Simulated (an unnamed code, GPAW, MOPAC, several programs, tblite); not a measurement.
**Many methods on one cell: SiSnFF (chair-type functionalised monolayer)**

SiSnFF (chair-type functionalised monolayer), relaxed with r2SCAN in the unnamed code, was computed with several methods. The sheet's in-plane cell has a = 4.416 Å, b = 4.416 Å (γ = 120.0°), and its outermost atoms lie 4.21 Å apart along the normal. Si is surrounded by 1 F at 1.62 Å and 3 Sn at 2.63 Å; Sn is surrounded by 1 F at 1.92 Å and 3 Si at 2.63 Å; F is surrounded by 1 Si at 1.62 Å; F is surrounded by 1 Sn at 1.92 Å. The cell comes from a prototype generator: it can be a known phase or a hypothetical one. Spin polarisation is off.

```
CELL_PARAMETERS angstrom
4.41596 0.00000 0.00000
-2.20798 3.82433 0.00000
0.00000 0.00000 32.00507
ATOMIC_POSITIONS crystal
Si 0.33333 0.66667 0.32299
Sn 0.66667 0.33333 0.30219
F 0.33333 0.66667 0.37358
F 0.66667 0.33333 0.24213
```
Two periodic directions, a and b.

Gaps and times are for a single point on this cell. Times are rough, from shared hosts (Arm Neoverse V1), and each method has its own mesh and cell size. A dagger marks a closed or tiny gap in a crystal that DFT finds insulating: a failure of the method or a wrong SCF state. PM6 (MOPAC), PM7 (MOPAC), GFN1-xTB (tblite), GFN2-xTB (tblite) treat a cluster of cells at its zone centre, which samples few k points: where these miss a band edge, the gap comes out too large for that reason alone. Gaps from k meshes are read at a limited set of points (mesh, symmetry points, PBE's band edges), so each method's own least gap may be somewhat smaller. xTB and the PM methods were fitted mostly to molecules, and can miss a solid's gap by electronvolts. Minimal bases can be far off for gaps. GLLB-SC's gap includes the derivative discontinuity. d marks a direct gap, i an indirect one (no mark: not told apart).

```tsv
method	kind	gap (eV)	atoms computed	processor time
PM7 (MOPAC)	semi-empirical	8.06	36	-
GFN1-xTB (tblite)	tight binding	0.00†	36	-
GFN2-xTB (tblite)	tight binding	0.00†	36	-
PM6 (MOPAC)	semi-empirical	4.30	36	-
light PBE (260 eV and a coarse mesh)	light plane-wave	0.40 d	4	6.9 s
PBE/single zeta (GPAW)	small basis	0.00†	4	-
PBE	semilocal	0.41 d	4	14 s
r2SCAN	semilocal	0.62 d	4	44 s
GLLB-SC (GPAW)	model potential	1.23	4	-
```

Against r2SCAN (0.62 eV) and with closed or daggered gaps left aside, the nearest gap at the points sampled is that of PBE (-0.21 eV) and the farthest that of PM7 (MOPAC) (+7.44 eV). r2SCAN is only a yardstick of convenience: semilocal gaps usually lie below measured ones, which GLLB-SC and hybrids aim to mend.

Spin-orbit coupling is left out, which matters wherever the heavy atoms make up the band edges.
